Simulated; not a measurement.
**Settings compared: Sc₆H**

Launch command:

```bash
dft run input.yaml --threads 1 --pin off --max-ram 2560MiB --backend cpu --events-out ev --progress --plain --runs-dir out
```

The input file (plane waves):

```yaml
crystal:
  lattice:
    - [2.79101, 4.834169, 0.0]
    - [-2.79101, 4.834169, 0.0]
    - [-2.79101, 1.611387, 5.097903]
  atoms:
    - { symbol: H, position: [0.0, 0.0, 0.0] }
    - { symbol: Sc, position: [0.375, 0.84, 0.24] }
    - { symbol: Sc, position: [0.785, 0.135, 0.24] }
    - { symbol: Sc, position: [0.08, 0.545, 0.24] }
    - { symbol: Sc, position: [0.625, 0.16, 0.76] }
    - { symbol: Sc, position: [0.215, 0.865, 0.76] }
    - { symbol: Sc, position: [0.92, 0.455, 0.76] }
  symmetry: { tolerance: 0.0003 }
kpoints:
  mp_grid: { grid: [5, 5, 5], shift: [0, 0, 0] }
magnetization:
  spin_polarized: false
scf:
  occupations: { method: fermi_dirac }
hamiltonian:
  pseudopotentials: { kind: paw }
  xc: pbe
  hubbard:
    projectors: all-electron-ortho-atomic
    sites: [{ species: Sc, l: d, u_eff: 1.19 }]
basis:
  ecutwfc: 420
output:
  forces: true
  stress: true
  eigenvalues: true
```

Origin of the cell: a known structure type with other elements, at an estimated volume, so it need not be a known compound.

The smearing width isn't typed, so it takes its default of 0.1 eV.

Output of this run (shortened):

```
SCF iter   1: F=—  HF=-12824.608561 eV  Δρ=3.73e-2  dr2=3.23e0
SCF iter   2: F=—  HF=-12824.223264 eV  Δρ=2.00e-2  dr2=1.06e0
SCF iter   3: F=—  HF=-12824.066699 eV  Δρ=3.20e-3  dr2=2.07e-2
SCF iter   4: F=—  HF=-12824.066604 eV  Δρ=1.05e-3  dr2=1.38e-3
SCF iter   5: F=—  HF=-12824.066885 eV  Δρ=2.29e-4  dr2=8.70e-5
SCF iter   6: F=—  HF=-12824.067030 eV  Δρ=6.71e-5  dr2=5.17e-6
SCF iter   7: F=—  HF=-12824.067029 eV  Δρ=1.91e-5  dr2=6.16e-7
SCF iter   8: F=-12824.067029 eV  HF=-12824.067029 eV  Δρ=5.51e-6  dr2=3.79e-8
SCF 1 converged in 8 iterations: F = -12824.067029 eV  dr2 = 3.79e-8
SCF converged after 8 iterations
Free energy (F): -12824.067029 eV
Harris-Foulkes:  -12824.067029 eV  (|F-HF|=8.45e-9)
Internal energy: -12823.722065 eV  (E = F + TS)
E sigma→0 (E₀):  -12823.894547 eV
Entropy (-TS):   -0.344964 eV (-49.281 meV/atom)
Fermi energy:    10.525625 eV
--- Per-component energies (eV) ---
  E_band       = -939.512719
  E_kinetic    = 1591.925566
  E_local      = -5053.109646  (includes V_loc(G=0)·N_el)
  E_nonlocal   = 504.363196
  E_hartree    = 1752.337325
  E_xc         = -638.848445
  E_vxc        = -791.858577  (∫ρ·V_xc dr)
  E_hubbard    = 5.640099  (on-site DFT+U / exact-exchange correction)
  E_vhub       = 4.164749  (the Hubbard potential's part of the band-sum identity)
  E_paw        = -5735.395076  (= ΣΔE_a)
  E_vpaw       = -699.680025  (= ΣTr[D̂ρ^β])
  E_aug_tail   = -0.001215  (compensation charges beyond the density's cutoff)
  E_ewald      = -5250.633871
  E_smearing   = -0.344964  (= −TS)
  Σ components = -12824.067029   (vs F -12824.067029, Δ=0.00e0)
--- Forces (eV/Å), atoms counted from 1 ---
  atom   1  H      0.000000     0.000000     0.000000
[… 2 lines left out …]
  atom   4  Sc     1.342523    -2.412237     0.941839
  atom   5  Sc    -1.417796    -2.368777    -0.941841
  atom   6  Sc     2.760319    -0.043459    -0.941840
  atom   7  Sc    -1.342523     2.412237    -0.941839
  max |Σ_I F_I| component: 4.44e-16 eV/Å
--- Stress (GPa, compression-positive) ---
       11.612853       0.000000       0.000000
       -0.000000      11.612853       0.000000
       -0.000000       0.000000      10.061982
  P = ⅓ Tr σ = 11.0959 GPa (110.959 kbar)
Occupation matrices written to <dir>
```

The same input was run again with these changes:

1. `basis.ecutwfc` 420 → "500 eV"
2. `scf.algorithm` default → density_mixing; `scf.lower_state_search` default → standard
3. `hamiltonian.hubbard` { projectors: all-electron-ortho-atomic, sites: [{ species: Sc, l: d, u_eff: 1.19 }] } → { sites: [{ species: Sc, l: d, u_eff: 8.0 }], double_counting: fll }
4. `kpoints.mp_grid.kspacing` default → 0.3; `scf.max_iter` default → 50

```json
{"run": "base", "end": "converged", "SCF iterations": "8", "P (GPa)": "11.10", "max force component (eV/Å)": "2.760", "gap on mesh (eV)": "–", "moment (μB)": "–", "ΔE(σ→0) (meV/atom)": "0"}
{"run": "1", "end": "converged", "SCF iterations": "8", "P (GPa)": "11.09", "max force component (eV/Å)": "2.760", "gap on mesh (eV)": "–", "moment (μB)": "–", "ΔE(σ→0) (meV/atom)": "-0.86"}
{"run": "2", "end": "converged", "SCF iterations": "8", "P (GPa)": "11.10", "max force component (eV/Å)": "2.760", "gap on mesh (eV)": "–", "moment (μB)": "–", "ΔE(σ→0) (meV/atom)": "0.00"}
{"run": "3", "end": "converged", "SCF iterations": "36", "P (GPa)": "32.40", "max force component (eV/Å)": "2.623", "gap on mesh (eV)": "–", "moment (μB)": "–", "ΔE(σ→0) (meV/atom)": "–"}
{"run": "4", "end": "input refused", "SCF iterations": "0", "P (GPa)": "–", "max force component (eV/Å)": "–", "gap on mesh (eV)": "–", "moment (μB)": "–", "ΔE(σ→0) (meV/atom)": "–"}
```

Energies are compared only where functional, datasets, charge and starting cell are the same.

Caveats of the base run: no moments, though an odd count or open d shells may carry them; the k mesh is coarse if the cell is a metal.

The base run took 5.7 s on 1 thread of Intel(R) Xeon(R) 6975P-C (Granite Rapids), with other jobs on the host, peak memory 0.6 GiB, from the program's own first density.
